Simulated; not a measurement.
Trial structures of CsGaH₄

CsGaH₄ was placed in 8 structures, borrowed from other compounds or built from prototypes, and relaxed with PBEsol and then r2SCAN+rVV10, symmetry kept. Energies are static, from a final single point; gaps are the least over its mesh and special points. Computed values alone, no measurements; non-magnetic cells, some hypothetical.

```json
{"start": "KBH4 type (No. 216)", "ends in": "F-43m", "volume (Å³/atom)": "19.53", "energy, r2SCAN+rVV10 (meV/atom)": "0", "gap, r2SCAN+rVV10 (eV)": "4.93", "shaken (PBEsol)": "returns (6 atoms)"}
{"start": "CaPbI4 type (No. 12)", "ends in": "C2/m", "volume (Å³/atom)": "14.42", "energy, r2SCAN+rVV10 (meV/atom)": "255", "gap, r2SCAN+rVV10 (eV)": "1.52", "shaken (PBEsol)": "falls 223 meV"}
{"start": "AlSbO4 type (No. 65)", "ends in": "Cmmm", "volume (Å³/atom)": "17.06", "energy, r2SCAN+rVV10 (meV/atom)": "337", "gap, r2SCAN+rVV10 (eV)": "0.96", "shaken (PBEsol)": "falls 295 meV"}
{"start": "RbAlF4 type (No. 123)", "ends in": "P4/mmm", "volume (Å³/atom)": "13.20", "energy, r2SCAN+rVV10 (meV/atom)": "141", "gap, r2SCAN+rVV10 (eV)": "0.65", "shaken (PBEsol)": "falls 117 meV"}
{"start": "NdInCu4 type (No. 216)", "ends in": "F-43m", "volume (Å³/atom)": "15.68", "energy, r2SCAN+rVV10 (meV/atom)": "1454", "gap, r2SCAN+rVV10 (eV)": "metal", "shaken (PBEsol)": "falls 1208 meV"}
{"start": "WOF4 type (No. 79)", "ends in": "I4/mmm", "volume (Å³/atom)": "17.82", "energy, r2SCAN+rVV10 (meV/atom)": "499", "gap, r2SCAN+rVV10 (eV)": "metal", "shaken (PBEsol)": "falls 458 meV"}
{"start": "NaHoF4 type (No. 123)", "ends in": "P4/mmm", "volume (Å³/atom)": "12.87", "energy, r2SCAN+rVV10 (meV/atom)": "613", "gap, r2SCAN+rVV10 (eV)": "metal", "shaken (PBEsol)": "falls 498 meV"}
{"start": "InPS4 type (No. 82)", "ends in": "I-4m2", "volume (Å³/atom)": "22.93", "energy, r2SCAN+rVV10 (meV/atom)": "51", "gap, r2SCAN+rVV10 (eV)": "5.26", "shaken (PBEsol)": "returns (6 atoms)"}
```
Energies count from the lowest cell; the last column tells what a randomly displaced small cell does when relaxed without symmetry, which tests only the distortions that fit it.

Of the symmetric cells the lowest is the one started from KBH4 type (No. 216), which ends in F-43m (No. 216), 51 meV an atom below the next (InPS4 type (No. 82)). With PBEsol some shaken cells land within 15 meV an atom of the lowest symmetric one. Other structures, not tried here, could lie lower.

The falls are PBEsol's, in meV an atom on the shaken cell's own mesh; a cell that falls isn't a minimum, and its place in the table may change once it distorts.

The cells in order of energy (the first three):
- KBH4 type (No. 216): F-43m, 19.53 Å³ an atom. Cs is surrounded by 12 H at 3.24 Å; Ga is surrounded by 4 H at 1.58 Å; H is surrounded by 1 Ga at 1.58 Å and 3 Cs at 3.24 Å.
- InPS4 type (No. 82): I-4m2, 22.93 Å³ an atom. Cs has 12 H at 3.35–3.41 Å; Ga has 4 H at 1.58 Å; H has 1 Ga at 1.58 Å and 3 Cs at 3.35–3.41 Å.
- RbAlF4 type (No. 123): P4/mmm, 13.20 Å³ an atom. Around Cs lie 16 H at 2.93–3.29 Å; around Ga lie 6 H at 1.59–1.92 Å; around H lie 1 Ga at 1.59 Å and 4 Cs at 2.93 Å; around H lie 2 Ga at 1.92 Å and 4 Cs at 3.29 Å.

The lowest symmetric cell:
```
CELL_PARAMETERS angstrom
0.00000 3.88396 3.88396
3.88396 0.00000 3.88396
3.88396 3.88396 0.00000
ATOMIC_POSITIONS crystal
Cs 0.00000 0.00000 0.00000
Ga 0.50000 0.50000 0.50000
H 0.61779 0.61779 0.61779
H 0.14662 0.61779 0.61779
H 0.61779 0.61779 0.14662
H 0.61779 0.14662 0.61779
```

The runs are scalar-relativistic, without spin-orbit coupling.

Wall-clock times with 6 atoms in the input: r2SCAN+rVV10 single point (8 runs), 4 to 28 s each; r2SCAN+rVV10 relaxation (8 runs), 18 to 54 s each; PBEsol relaxation (16 runs), 7.7 s to 2 min each. They ran on 2 threads of various AMD EPYC, Arm Neoverse and Intel Xeon processors. Launch command: `dft run input.yaml --threads 2 --pin off --max-ram 2211MiB --backend cpu --events-out ev --progress --plain --runs-dir out`. Each time covers all that its run computed. The hosts were shared, and the program was a development build.
